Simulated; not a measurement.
# Sc started on a Si site and a Si vacancy, 3.84 Å apart on the ideal sites in diamond Si, 63 atoms, charge −1

Level of theory: DFT, PBEsol, PAW, plane waves.

Command:

```sh
dft run in.yaml --threads 8 --pin off --max-ram 118750MiB --runs-dir r --events-out ev --progress --plain --backend cuda --devices 0,
```

The input less its lattice and atoms (starting moments on atoms near the defect: 2 μB in all):

```yaml
crystal:
  symmetry: { detect: false }
kpoints:
  mp_grid: { grid: [1, 1, 1], shift: [0.25, 0.25, 0.25] }
hamiltonian:
  xc: pbesol
total_charge: -1
magnetization:
  spin_polarized: true
scf:
  occupations: { method: fermi_dirac, width: 0.01 }
relax:
  f_tol: 0.03
  max_steps: 80
  escape_saddle: false
  adjacent_minimum: "off"
output:
  forces: true
  eigenvalues: true
  populations: true
  charged_corrections: { epsilon: 11.7 }
```

Start:

```xyz
63
Lattice="10.8656 0.0000 0.0000 0.0000 10.8656 0.0000 0.0000 0.0000 10.8656" Properties=species:S:1:pos:R:3 pbc="T T T"
Si   10.8386   10.8242   10.8517
Si   10.8645    0.0050    5.4439
Si   10.8504    5.4215   10.8484
Si   10.8158    5.4373    5.4065
Si    5.4218   10.8535    0.0436
Si    5.4391    0.0064    5.4622
Si    5.4217    5.4626    0.0014
Si    1.3387    1.3911    1.3587
Si    1.3428    1.3685    6.7787
Si    1.3253    6.7791    1.3282
Si    1.3440    6.8224    6.7683
Si    6.7686    1.3721    1.3827
Si    6.8039    1.3668    6.7792
Si    6.7940    6.7759    1.3691
Si    6.7980    6.7893    6.7721
Si    2.7392    2.7325    0.0342
Si    2.7309    8.1590    0.0146
Si    2.7136    8.1508    5.4234
Si    8.1800    2.7082   10.8305
Si    8.1312    2.6991    5.4142
Si    8.1427    8.1599    0.0324
Si    8.1045    8.1948    5.4703
Si    4.0716    4.0612    1.3898
Si    4.1118    4.0423    6.8036
Si    4.0569    9.4997    1.3339
Si    4.1014    9.5296    6.7666
Si    9.5254    4.0304    1.3447
Si    9.4969    4.0641    6.8022
Si    9.4979    9.5282    1.3471
Si    9.5340    9.5474    6.7922
Si    2.7216   10.8462    2.7436
Si    2.7267   10.8642    8.1413
Si    2.7203    5.4290    2.7328
Si    2.7013    5.4455    8.1477
Si    8.1160    0.0131    2.7184
Si    8.1349    0.0317    8.1487
Si    8.1695    5.4399    2.6893
Si    8.1171    5.4269    8.1492
Si    4.0523    1.3280    4.0940
Si    4.0666    1.3546    9.5308
Si    4.0747    6.8079    4.1029
Si    4.0767    6.7954    9.5243
Si    9.5197    1.3543    4.0653
Si    9.5181    1.3756    9.5425
Si    9.5134    6.7872    4.0845
Si    9.5378    6.7905    9.5071
Si   10.8401    2.6939    2.7423
Si   10.8344    2.7228    8.1680
Si    0.0097    8.1852    2.7298
Si    0.0120    8.1545    8.1219
Si    5.4255    2.7418    2.7076
Si    5.4298    2.7022    8.1230
Si    5.4522    8.1704    2.6650
Si    5.4712    8.1592    8.1681
Si    1.3443    4.0880    4.0643
Si    1.3541    4.0707    9.4803
Si    1.3639    9.5104    4.0787
Si    1.3452    9.5062    9.5069
Si    6.7965    4.0670    4.0463
Si    6.7705    4.0909    9.5046
Si    6.7594    9.5312    4.0897
Si    6.8228    9.4953    9.5102
Sc    5.4464    5.4225    5.4110
```

Steps:

| step | energy less the first (eV) | largest force component (eV/Å) |
| --- | --- | --- |
| start | 0.000 | 2.102 |
| 1 | -1.674 | 1.538 |
| 2 | -2.330 | 1.251 |
| 3 | -2.816 | 1.056 |
| 4 | -3.272 | 0.752 |
| 5 | -3.636 | 0.414 |
| 6 | -3.897 | 0.351 |
| 7 | -4.059 | 0.411 |
| 8 | -4.210 | 0.613 |
| 9 | -4.410 | 0.839 |
| 10 | -4.633 | 0.738 |
| 11 | -4.828 | 0.426 |
| 12 | -4.942 | 0.158 |
| 13 | -4.966 | 0.299 |
| 14 | -4.984 | 0.120 |
| 15 | -4.992 | 0.039 |
| 16 | -4.994 | 0.027 |
| 17 | -4.995 | 0.017 |
| 18 | -4.995 | 0.013 |

A structure on the way, about -2.33 eV from the start:

```xyz
63
Lattice="10.8656 0.0000 0.0000 0.0000 10.8656 0.0000 0.0000 0.0000 10.8656" Properties=species:S:1:pos:R:3 pbc="T T T"
Si   10.8639   10.8597    0.0003
Si    0.0488    0.0514    5.4423
Si    0.0037    5.4212   10.8549
Si    0.0040    5.4071    5.4394
Si    5.4317   10.8632    0.0124
Si    5.3986    0.0374    5.4535
Si    5.4231    5.4380   10.8592
Si    1.3558    1.3617    1.3615
Si    1.4351    1.4459    6.7776
Si    1.3352    6.7830    1.3495
Si    1.3660    6.7881    6.7840
Si    6.7746    1.3607    1.3585
Si    6.7861    1.3774    6.7991
Si    6.7928    6.7856    1.3553
Si    6.8583    6.8698    6.8496
Si    2.7187    2.7250    0.0053
Si    2.7267    8.1432    0.0072
Si    2.6950    8.1781    5.4337
Si    8.1404    2.7341   10.8636
Si    8.1632    2.6922    5.4248
Si    8.1547    8.1457    0.0009
Si    8.1563    8.1928    5.4629
Si    4.0740    4.0871    1.3673
Si    3.8157    3.7997    6.8577
Si    4.0668    9.5210    1.3409
Si    4.0869    9.5054    6.8045
Si    9.5297    4.0638    1.3362
Si    9.4863    4.0782    6.8031
Si    9.4967    9.5147    1.3659
Si    9.5392    9.5549    6.7880
Si    2.7205    0.0041    2.7210
Si    2.7302    0.0230    8.1406
Si    2.7067    5.4341    2.7314
Si    2.7389    5.4232    8.1387
Si    8.1338    0.0186    2.7262
Si    8.1487    0.0156    8.1506
Si    8.1917    5.4323    2.6775
Si    8.1419    5.4529    8.1657
Si    4.0154    1.3807    4.0775
Si    4.0863    1.3529    9.5276
Si    3.9950    6.9235    3.9854
Si    4.0691    6.7991    9.5041
Si    9.5235    1.3462    4.0852
Si    9.5093    1.3644    9.5208
Si    9.5042    6.8035    4.0739
Si    9.5203    6.7832    9.5077
Si   10.8620    2.7135    2.7240
Si    0.0085    2.7321    8.1444
Si    0.0083    8.1600    2.7273
Si    0.0016    8.1496    8.1344
Si    5.4131    2.7153    2.7249
Si    5.4109    2.7257    8.1568
Si    5.4312    8.1784    2.6803
Si    5.4595    8.1605    8.1735
Si    1.3620    4.0345    4.0641
Si    1.3674    4.0881    9.4997
Si    1.3537    9.5326    4.0870
Si    1.3572    9.5059    9.5041
Si    6.9226    3.9897    3.9573
Si    6.7799    4.0751    9.5033
Si    6.7712    9.5260    4.0723
Si    6.7944    9.5208    9.5216
Sc    5.3208    5.3029    5.4665
```

End:

```
Si Sc
1.0
    10.86558    0.00000    0.00000
     0.00000   10.86558    0.00000
     0.00000    0.00000   10.86558
Si Sc
62 1
Direct
  0.00284 0.00337 0.00110
  0.00410 0.00463 0.50241
  0.00323 0.50330 0.00067
  0.00380 0.50113 0.50040
  0.50276 0.00379 0.00065
  0.50060 0.00434 0.50040
  0.50282 0.50335 0.00109
  0.12808 0.12861 0.12593
  0.13283 0.13335 0.62279
  0.12772 0.62791 0.12558
  0.13165 0.62428 0.62550
  0.62738 0.12825 0.12557
  0.62376 0.13219 0.62550
  0.62743 0.62795 0.12751
  0.61602 0.61654 0.61671
  0.25324 0.25377 0.00109
  0.25283 0.75327 0.00145
  0.25530 0.75075 0.49967
  0.75273 0.25336 0.00145
  0.75022 0.25583 0.49967
  0.75205 0.75258 0.00149
  0.74742 0.74795 0.50430
  0.37822 0.37876 0.12706
  0.26433 0.26484 0.51046
  0.37779 0.87756 0.12702
  0.37896 0.87693 0.62662
  0.87700 0.37833 0.12704
  0.87639 0.37948 0.62662
  0.87749 0.87802 0.12551
  0.87615 0.87669 0.62396
  0.25359 0.00384 0.25119
  0.25350 0.00468 0.74905
  0.25355 0.50553 0.25416
  0.26351 0.49484 0.74608
  0.75211 0.00262 0.25262
  0.75093 0.00370 0.75220
  0.74957 0.50155 0.25420
  0.74918 0.50653 0.74858
  0.37439 0.13195 0.37765
  0.37892 0.13137 0.87333
  0.38550 0.61920 0.38343
  0.37679 0.62790 0.87361
  0.87793 0.12907 0.37559
  0.87838 0.12918 0.87427
  0.87645 0.62748 0.37759
  0.87681 0.62673 0.87565
  0.00331 0.25413 0.25118
  0.00415 0.25403 0.74904
  0.00209 0.75263 0.25263
  0.00317 0.75147 0.75219
  0.50500 0.25408 0.25416
  0.49429 0.26409 0.74603
  0.50103 0.75014 0.25417
  0.50600 0.74971 0.74857
  0.13143 0.37492 0.37767
  0.13082 0.37944 0.87336
  0.12853 0.87845 0.37559
  0.12865 0.87891 0.87427
  0.61863 0.38603 0.38348
  0.62736 0.37731 0.87360
  0.62696 0.87698 0.37759
  0.62619 0.87735 0.87566
  0.44114 0.44177 0.55952
```

The run converged.

Time: 36 s of wall time on one NVIDIA GB300 with 8 processor threads, on a host shared with other runs; peak host memory 2 GiB.

Q: How much energy did the relaxation gain, and which atom moved most?

A: 5.00 eV in 18 steps, from a start with small random displacements; atom 24 (Si) moved 2.12 Å, the median atom 0.07 Å (drift of the whole cell removed).

The moment started at 2 μB and ended at 0.0 μB; no other spin state is shown. The program warned that the state may not be the lowest. The one k point has no symmetry partners, which can distort the end along one axis.
